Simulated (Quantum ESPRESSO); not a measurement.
This Quantum ESPRESSO 7.5 run on PtPb4 needs a look.

The input pw.in:

```
&CONTROL
  calculation = 'vc-relax'
  prefix = 'pwscf'
  outdir = './tmp'
  pseudo_dir = './pseudo'
  tprnfor = .true.
  tstress = .true.
  disk_io = 'low'
  nstep = 30
  forc_conv_thr = 0.0004
  etot_conv_thr = 1d-05
  ecutwfc = 50
/
&SYSTEM
  ibrav = 0
  nat = 5
  ntyp = 2
  ecutwfc = 55
  ecutrho = 440
  nbnd = 48
  input_dft = 'pw86pbe'
  occupations = 'smearing'
  smearing = 'fd'
  degauss = 0.01469973
  vdw_corr = 'grimme-d3'
  dftd3_version = 3
/
&ELECTRONS
  conv_thr = 1d-09
  electron_maxstep = 50
  mixing_beta = 0.5
/
&IONS
  ion_dynamics = 'bfgs'
/
&CELL
  cell_dynamics = 'bfgs'
  press = 0
  press_conv_thr = 0.3
/
ATOMIC_SPECIES
Pt   195.0840 pt_pbe_v1.4.uspp.F.UPF
Pb   207.2000 Pb.pbe-dn-kjpaw_psl.0.2.2.UPF
CELL_PARAMETERS angstrom
  -3.2264064700    3.2264064700    3.2264064700
   3.2264064700   -3.2264064700    3.2264064700
   3.2264064700    3.2264064700   -3.2264064700
ATOMIC_POSITIONS crystal
Pt     0.0000000000    0.0000000000    0.0000000000
Pb     0.5000000000    0.5000000000    0.5000000000
Pb     0.5000000000    0.0000000000    0.0000000000
Pb     0.0000000000    0.0000000000    0.5000000000
Pb     0.0000000000    0.5000000000    0.0000000000
K_POINTS automatic
3 3 3 0 0 0
```

Potentials or basis: SSSP 1.3 efficiency PBE.

The run is started by

```sh
$ OMP_NUM_THREADS=1 pw.x -in pw.in > pw.out
```

pw.out:

```text
This program is part of the open-source Quantum ESPRESSO suite
     for quantum simulation of materials; please cite
         "P. Giannozzi et al., J. Phys.:Condens. Matter 21 395502 (2009);
         "P. Giannozzi et al., J. Phys.:Condens. Matter 29 465901 (2017);
         "P. Giannozzi et al., J. Chem. Phys. 152 154105 (2020);
     in publications or presentations arising from this work. More details at

 %%%%%%%%%%%%%%%%%%%%%%%%%%%%%%%%%%%%%%%%%%%%%%%%%%%%%%%%%%%%%%%%%%%%%%%%%%%%%%
     Error in routine  read_namelists (1):
      bad line in namelist &control: "  ecutwfc = 50" (error could be in the previous line)
 %%%%%%%%%%%%%%%%%%%%%%%%%%%%%%%%%%%%%%%%%%%%%%%%%%%%%%%%%%%%%%%%%%%%%%%%%%%%%%

     stopping ...
```

Q: How did it end, and where is the flaw?

A: The program refused the input. The input holds a flaw that was put in on purpose: key in the wrong namelist (ecutwfc = 50).

Cost: the PW86PBE+D3 cell relaxation behind this (5 atoms in its input) lasted 0.02 s of wall time on one thread of Intel Xeon Platinum 8259CL (Skylake/Cascade Lake). The host was shared, so the time is rough.
